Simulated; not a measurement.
This Mg₃NiS₄ structure is the end of a relaxation. The cell was found from a structure generator's guess, not taken from experiment.

Theory: DFT PBE, scalar-relativistic, plane waves, PAW. Cutoff 420 eV, Γ-centred mesh, Gaussian smearing, collinear spin.

```
Mg Ni S
1.0
     5.11022    0.00000    0.00000
     0.00000    5.11022    0.00000
     0.00000    0.00000    5.11022
Mg Ni S
3 1 4
Direct
  0.50000 0.00000 0.00000
  0.00000 0.00000 0.50000
  0.00000 0.50000 0.00000
  0.50000 0.50000 0.50000
  0.00000 0.50000 0.50000
  0.50000 0.50000 0.00000
  0.00000 0.00000 0.00000
  0.50000 0.00000 0.50000
```

The zero of energy is the elements' standard structures at the same level; no fitted shifts are applied.

(1) Find its symmetry and describe it.

(2) How far does it lie from the elements in energy?

(3) Is it a metal?

(4) Which magnetic moments does it keep?

## Answers

(1) Pm-3m (No. 221), with Mg and Ni ordered on rock salt sites. Conventional cell: a = 5.110 Å. Mg is surrounded by 6 S at 2.56 Å; Ni is surrounded by 6 S at 2.56 Å; around S on a site of symmetry 4/mmm lie 2 Ni at 2.56 Å and 4 Mg at 2.56 Å; around S on a site of symmetry m-3m lie 6 Mg at 2.56 Å.

(2) −1.07 eV/atom. Whether it is stable depends on the other phases of the system, which aren't compared here.

(3) Yes, bands cross the Fermi level on the 8×8×8 mesh.

(4) 0.00 μB per atom net, the space between the atoms included; by site: all under 0.1 μB.

The last run used collinear spin, an 8×8×8 mesh for its 8-atom cell and Gaussian smearing of 0.10 eV. No Hubbard U is applied to the 3d shell of Ni. The reference form of S is held partly by dispersion forces, which this level lacks. Symmetry constrained the relaxation, so the result can be a saddle point.

Wall-clock times with 8 atoms in the input, where recorded: PBE single point, 41 s; PBE cell relaxation (2 runs), 82 s to 4.3 min each. They ran on one thread of Intel Xeon at 2.5 GHz (Skylake/Cascade Lake). Launch command: `dft run input.yaml --threads 1 --pin off --max-ram 2560MiB --backend cpu --events-out ev --progress --plain --runs-dir out`. This isn't a like-for-like benchmark. The hosts were shared with other jobs. The program was a development build.
